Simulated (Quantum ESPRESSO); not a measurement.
This Quantum ESPRESSO 7.5 run on HoTe needs a look.

Contents of pw.in:

```
&CONTROL
  calculation = 'scf'
  prefix = 'pwscf'
  outdir = './tmp'
  pseudo_dir = './pseudo'
  tprnfor = .true.
  disk_io = 'nowf'
/
&SYSTEM
  ibrav = 0
  nat = 2
  ntyp = 2
  ecutwfc = 55
  ecutrho = 440
  nbnd = 24
  input_dft = 'pz'
  occupations = 'smearing'
  smearing = 'gaussian'
  degauss = 0.00367493
  nspin = 2
  starting_magnetization(1) = 0.1905
  starting_magnetization(2) = 0
  tot_magnetization = 4
  nosym = .true.
/
&ELECTRONS
  conv_thr = 5d-07
  electron_maxstep = 75
  mixing_beta = 0.002
  mixing_ndim = 1
/
ATOMIC_SPECIES
Ho   164.9303 Ho.paw.z_21.atompaw.wentzcovitch.v1.2.upf
Te   127.6000 Te_pbe_v1.uspp.F.UPF
CELL_PARAMETERS angstrom
   3.6802267200    0.0000000000    0.0000000000
   0.0000000000    3.6802267200    0.0000000000
   0.0000000000    0.0000000000    3.6802267200
ATOMIC_POSITIONS crystal
Ho     0.0000000000    0.0000000000    0.0000000000
Te     0.5000000000    0.5000000000    0.5000000000
K_POINTS automatic
3 3 3 0 0 0
HUBBARD {ortho-atomic}
U Ho-4f 8.0
```

Potentials or basis: SSSP 1.3 efficiency PBE.

The run is started by

```sh
$ OMP_NUM_THREADS=1 pw.x -in pw.in > pw.out
```

pw.out:

```text
This program is part of the open-source Quantum ESPRESSO suite
     for quantum simulation of materials; please cite
         "P. Giannozzi et al., J. Phys.:Condens. Matter 21 395502 (2009);
         "P. Giannozzi et al., J. Phys.:Condens. Matter 29 465901 (2017);
         "P. Giannozzi et al., J. Chem. Phys. 152 154105 (2020);
     in publications or presentations arising from this work. More details at

     file Ho.paw.z_21.atompaw.wentzcovitch.v1.2.upf: wavefunction(s)  6S 0P 5D 0D 4F 0F renormalized

     IMPORTANT: XC functional enforced from input :
     Exchange-correlation= PZ
                           (   1   1   0   0   0   0   0)
     Any further DFT definition will be discarded
     Please, verify this is what you really want

     Message from routine  set_nelup_neldw :
     BEWARE: non-integer number of up and down electrons!

     G-vector sticks info
     --------------------
     sticks:   dense  smooth     PW     G-vecs:    dense   smooth      PW
[... 181 lines left out ...]
       0.523 -0.156 -0.571 -0.120  0.291  0.527 -0.002
      -0.378 -0.921 -0.094 -0.001  0.001 -0.001 -0.000
       0.000  0.000  0.001 -0.001  0.004 -0.006 -1.000
       0.398 -0.206  0.420 -0.693 -0.375  0.049 -0.001
      -0.405  0.121  0.445 -0.154  0.374  0.678 -0.002
     occupation matrix ns (before diag.):
       0.995  0.000 -0.000  0.000 -0.000  0.000 -0.000
       0.000  0.982 -0.000  0.000 -0.000 -0.010 -0.000
      -0.000 -0.000  0.982  0.000  0.000 -0.000  0.010
       0.000  0.000  0.000  0.974  0.000  0.000 -0.000
      -0.000 -0.000  0.000  0.000  1.000 -0.000  0.000
[... 7 lines left out ...]
       0.505  0.076 -0.430  0.137 -0.403  0.054  0.608
      -0.741  0.094 -0.412  0.115 -0.504  0.058 -0.052
      -0.075 -0.378 -0.481 -0.496  0.367  0.483  0.081
      -0.001 -0.591 -0.006  0.760  0.103  0.242 -0.054
       0.435  0.054 -0.264 -0.031 -0.319  0.187 -0.775
       0.015  0.177 -0.587  0.235  0.494 -0.556 -0.127
     occupation matrix ns (before diag.):
       0.534  0.033  0.086 -0.253 -0.339  0.016  0.120
       0.033  0.654  0.283 -0.001  0.027 -0.261 -0.114
       0.086  0.283  0.372 -0.082  0.038  0.264 -0.093
      -0.253 -0.001 -0.082  0.716 -0.158  0.002 -0.026
      -0.339  0.027  0.038 -0.158  0.571  0.033  0.072
       0.016 -0.261  0.264  0.002  0.033  0.767 -0.067
       0.120 -0.114 -0.093 -0.026  0.072 -0.067  0.807

     Number of occupied Hubbard levels =   11.3281

     total energy              =    -840.03298653 Ry
     estimated scf accuracy    <       1.05775616 Ry

     total magnetization       =     4.00 Bohr mag/cell
     absolute magnetization    =     4.00 Bohr mag/cell
[... 561 lines left out ...]
     iteration # 58     ecut=    55.00 Ry     beta= 0.00
     Davidson diagonalization with overlap
     ethr =  1.53E-04,  avg # of iterations =  1.0
```

Task: What happened, and what is wrong with the input?

Result: The run was cut off at its time limit. The input holds a flaw that was put in on purpose: mixing far too weak (mixing_beta = 0.002; mixing_ndim = 1).

The LDA+U single point behind this (2 atoms in its input) was stopped at its time limit after 3.3 min of wall time on one thread of Arm Neoverse V2. The host was shared, so the time is rough.
